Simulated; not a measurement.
TaBr3F2: competing structures

Method: DFT PBE, scalar-relativistic, plane waves, PAW. All cells share a 420 eV cutoff and Γ-centred k meshes spaced at most about 0.3 Å⁻¹ (about 0.25 or finer for metals, 2π included). No spin polarisation.

Energies over the elements count from the elements' standard structures at the same level (F₂ as a molecule), with no fitted energy shifts. The references include crystalline Br.

These are static total energies at zero pressure. The comparison covers the computed candidates alone. No dispersion correction is applied, so the spacing and binding between layers, chains or molecules are poorly described (P-3m1, P4mm), and this can change margins and order among such cells. Spin–orbit coupling, which can matter for Ta, is left out. The zero gap of R-3m, P-3m1, P4mm may come from the functional, which often closes small gaps. The reference form of Br is held partly by dispersion forces, which this level lacks.

Invented guesses were relaxed alike, and ends that match in structure were merged. ΔE counts from the first row. Coordination counts Br or F atoms around Ta (for each partner element, those within 1.25 times its shortest distance or 1.15 times the sum of covalent radii, where it is the nearest in units of that sum or under 1.3; a plus sign parts groups by distance over the sum of covalent radii). The ends were matched against large subsets of the Crystallography Open Database and the Materials Project, so a missing match doesn't prove that a structure is unreported.

| # | reached from | type and space group | atoms | Å³/atom | coordination | ΔE (meV/atom) | gap on mesh (eV) | in databases |
| --- | --- | --- | --- | --- | --- | --- | --- | --- |
| 1 | Hf2Al3Cu type (R-3m) | R-3m (No. 166) | 6 | 26.2 | Ta 2+6 | 0 | 0.00 | no match |
| 2 | Li3LaSb2 type (P-3m1) | P-3m1 (No. 164) | 6 | 20.1 | Ta 12 | 296 | 0.00 | no match |
| 3 | AlSi3W2 type (P4mm) | P4mm (No. 99) | 6 | 23.7 | Ta 6 | 468 | 0.00 | no match |

The lowest: Space group R-3m (No. 166), trigonal, a = 9.324 Å, c = 6.255 Å. Ta has 2 F at 1.87 Å and 6 Br at 2.89 Å; Br has 2 F at 2.81 Å and 2 Ta at 2.89 Å; around F lie 1 Ta at 1.87 Å, 1 F at 2.52 Å and 3 Br at 2.81 Å. Its energy over the elements is −1.16 eV/atom. Whether it is stable depends on the other phases of the system, which aren't compared here. An observed structure of this formula, if there is one, may be missing.

```cif
data_structure
_symmetry_space_group_name_H-M 'R-3m:H'
_symmetry_Int_Tables_number 166
_cell_length_a 9.3237
_cell_length_b 9.3237
_cell_length_c 6.2552
_cell_angle_alpha 90.000
_cell_angle_beta 90.000
_cell_angle_gamma 120.000
_cell_volume 470.93
loop_
_atom_site_label
_atom_site_type_symbol
_atom_site_symmetry_multiplicity
_atom_site_Wyckoff_symbol
_atom_site_fract_x
_atom_site_fract_y
_atom_site_fract_z
_atom_site_occupancy
Ta1 Ta 3 b 0.00000 0.00000 0.50000 1
Br1 Br 9 e 0.66667 0.83333 0.33333 1
F1 F 6 c 0.00000 0.00000 0.20167 1
```

The second: Space group P-3m1 (No. 164), trigonal, a = 3.715 Å, c = 10.093 Å. Ta has 6 F at 2.20 Å and 6 Br at 3.13 Å; around Br on a site of symmetry -3m lie 6 Br at 3.50 Å and 6 Br at 3.71 Å (long against the sum of covalent radii); Br on a site of symmetry 3m is surrounded by 4 F at 2.75–2.81 Å, 3 Ta at 3.13 Å and 3 Br at 3.50 Å; F has 3 Ta at 2.20 Å, 3 F at 2.34 Å and 4 Br at 2.75–2.81 Å. Counting Br or F atoms around Ta, the first has Ta 2+6 and the second has Ta 12. Cells relaxed within their symmetry can be saddle points. Some structure types and database cells were kept out of the candidates from the start, so a known form may be missing.
